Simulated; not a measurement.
Method: DFT PBE, scalar-relativistic, plane waves, PAW. All cells share a 420 eV cutoff and Γ-centred k meshes spaced at most about 0.3 Å⁻¹ (about 0.25 or finer for metals, 2π included). Collinear spin in cells that started with moments and kept them past the coarse steps, no spin elsewhere.

Each of these unrelaxed guesses is relaxed in cell and atoms within its symmetry. A guess keeps its type if space group and coordination stay and the shape of the cell changes little (axis ratios within about 15 %, angles within 6°); the volume may change.

1. GaBiSe4

```cif
data_structure
_symmetry_space_group_name_H-M 'P4/mmm'
_symmetry_Int_Tables_number 123
_cell_length_a 5.2255
_cell_length_b 5.2255
_cell_length_c 5.8757
_cell_angle_alpha 90.000
_cell_angle_beta 90.000
_cell_angle_gamma 90.000
_cell_volume 160.44
loop_
_atom_site_label
_atom_site_type_symbol
_atom_site_symmetry_multiplicity
_atom_site_Wyckoff_symbol
_atom_site_fract_x
_atom_site_fract_y
_atom_site_fract_z
_atom_site_occupancy
Ga1 Ga 1 a 0.00000 0.00000 0.00000 1
Bi1 Bi 1 d 0.50000 0.50000 0.50000 1
Se1 Se 2 e 0.00000 0.50000 0.50000 1
Se2 Se 1 b 0.00000 0.00000 0.50000 1
Se3 Se 1 c 0.50000 0.50000 0.00000 1
```

2. Y2SiO

```cif
data_structure
_symmetry_space_group_name_H-M 'P-4m2'
_symmetry_Int_Tables_number 115
_cell_length_a 3.8718
_cell_length_b 3.8718
_cell_length_c 5.4627
_cell_angle_alpha 90.000
_cell_angle_beta 90.000
_cell_angle_gamma 90.000
_cell_volume 81.89
loop_
_atom_site_label
_atom_site_type_symbol
_atom_site_symmetry_multiplicity
_atom_site_Wyckoff_symbol
_atom_site_fract_x
_atom_site_fract_y
_atom_site_fract_z
_atom_site_occupancy
Y1 Y 2 g 0.50000 0.00000 0.74201 1
Si1 Si 1 d 0.00000 0.00000 0.50000 1
O1 O 1 b 0.50000 0.50000 0.00000 1
```

3. Ta2SiOF2

```cif
data_structure
_symmetry_space_group_name_H-M 'P-4m2'
_symmetry_Int_Tables_number 115
_cell_length_a 3.7385
_cell_length_b 3.7385
_cell_length_c 6.2395
_cell_angle_alpha 90.000
_cell_angle_beta 90.000
_cell_angle_gamma 90.000
_cell_volume 87.21
loop_
_atom_site_label
_atom_site_type_symbol
_atom_site_symmetry_multiplicity
_atom_site_Wyckoff_symbol
_atom_site_fract_x
_atom_site_fract_y
_atom_site_fract_z
_atom_site_occupancy
Ta1 Ta 2 g 0.50000 0.00000 0.82913 1
Si1 Si 1 b 0.50000 0.50000 0.00000 1
O1 O 1 a 0.00000 0.00000 0.00000 1
F1 F 2 g 0.50000 0.00000 0.31821 1
```

4. Sn3PbSe4

```cif
data_structure
_symmetry_space_group_name_H-M 'P4/mmm'
_symmetry_Int_Tables_number 123
_cell_length_a 4.3213
_cell_length_b 4.3213
_cell_length_c 12.2224
_cell_angle_alpha 90.000
_cell_angle_beta 90.000
_cell_angle_gamma 90.000
_cell_volume 228.23
loop_
_atom_site_label
_atom_site_type_symbol
_atom_site_symmetry_multiplicity
_atom_site_Wyckoff_symbol
_atom_site_fract_x
_atom_site_fract_y
_atom_site_fract_z
_atom_site_occupancy
Sn1 Sn 2 g 0.00000 0.00000 0.75000 1
Sn2 Sn 1 d 0.50000 0.50000 0.50000 1
Pb1 Pb 1 c 0.50000 0.50000 0.00000 1
Se1 Se 1 a 0.00000 0.00000 0.00000 1
Se2 Se 2 h 0.50000 0.50000 0.25000 1
Se3 Se 1 b 0.00000 0.00000 0.50000 1
```

5. Be3Se2O

```cif
data_structure
_symmetry_space_group_name_H-M 'I4/mmm'
_symmetry_Int_Tables_number 139
_cell_length_a 3.8204
_cell_length_b 3.8204
_cell_length_c 9.6852
_cell_angle_alpha 90.000
_cell_angle_beta 90.000
_cell_angle_gamma 90.000
_cell_volume 141.36
loop_
_atom_site_label
_atom_site_type_symbol
_atom_site_symmetry_multiplicity
_atom_site_Wyckoff_symbol
_atom_site_fract_x
_atom_site_fract_y
_atom_site_fract_z
_atom_site_occupancy
Be1 Be 4 d 0.00000 0.50000 0.25000 1
Be2 Be 2 b 0.50000 0.50000 0.00000 1
Se1 Se 4 e 0.50000 0.50000 0.19071 1
O1 O 2 a 0.00000 0.00000 0.00000 1
```

6. Fe3Co2 (collinear spin from parallel moments)

```cif
data_structure
_symmetry_space_group_name_H-M 'P-6m2'
_symmetry_Int_Tables_number 187
_cell_length_a 2.5015
_cell_length_b 2.5015
_cell_length_c 20.2679
_cell_angle_alpha 90.000
_cell_angle_beta 90.000
_cell_angle_gamma 120.000
_cell_volume 109.83
loop_
_atom_site_label
_atom_site_type_symbol
_atom_site_symmetry_multiplicity
_atom_site_Wyckoff_symbol
_atom_site_fract_x
_atom_site_fract_y
_atom_site_fract_z
_atom_site_occupancy
Fe1 Fe 1 c 0.33333 0.66667 0.00000 1
Fe2 Fe 2 h 0.33333 0.66667 0.20000 1
Fe3 Fe 2 h 0.33333 0.66667 0.40000 1
Fe4 Fe 1 f 0.66667 0.33333 0.50000 1
Co1 Co 2 i 0.66667 0.33333 0.10000 1
Co2 Co 2 i 0.66667 0.33333 0.30000 1
```

Task: Which keep their type?

Result: Guesses 1, 4 and 6 keep their type.

```csv
guess,kept,start group,end group,V start (Å³/atom),V end,"b/a and c/a, end over start",nearest neighbours start,nearest neighbours end
1,yes,P4/mmm,P4/mmm,26.7,30.4,"1.00, 0.89","Bi 6, Ga 2, Se 2/4/6","Bi 6, Ga 2, Se 2/4/6"
2,no,P-4m2,P-4m2,20.5,20.8,"1.00, 0.59","O 4, Si 4, Y 4","O 4, Si 8, Y 2"
3,no,P-4m2,P4/mmm,14.5,15.5,-,"F 9, O 4, Si 4, Ta 4","F 2, O 4, Si 4, Ta 6"
4,yes,P4/mmm,P4/mmm,28.5,28.4,"1.00, 1.00","Pb 6, Se 6, Sn 6","Pb 6, Se 6, Sn 6"
5,no,I4/mmm,I4/mmm,11.8,13.9,"1.00, 1.92","Be 2/4, O 14, Se 5","Be 6/8, O 4, Se 4"
6,yes,P-6m2,P-6m2,11.0,11.5,"1.00, 1.04","Co 12, Fe 12","Co 12, Fe 12"
```

Neighbours count within 15 % of an atom's shortest distance; end groups are read at 0.02 Å (0.05 Å in metals).

These runs have no spin–orbit coupling, which can matter for Bi, Pb and Ta. A magnetic state wasn't ruled out in cells without spin, among them Ta2SiOF2 P4/mmm. The magnetic state reached may not be the lowest. Cells relaxed within their symmetry can be saddle points.

In counts of neighbours, a slash parts the counts of unlike sites.

Timing: 6 of the runs behind this (PBE cell relaxation; inputs of 4 to 10 atoms) took 80 s to 8.6 min of wall time each (median 4.2 min), on 1 to 4 threads of various AMD EPYC and Intel Xeon processors. Launch command of the longest: `dft run input.yaml --threads 4 --pin off --max-ram 8192MiB --backend cpu --events-out ev --progress --plain --runs-dir out`. The hosts were shared, and the program was a development build.
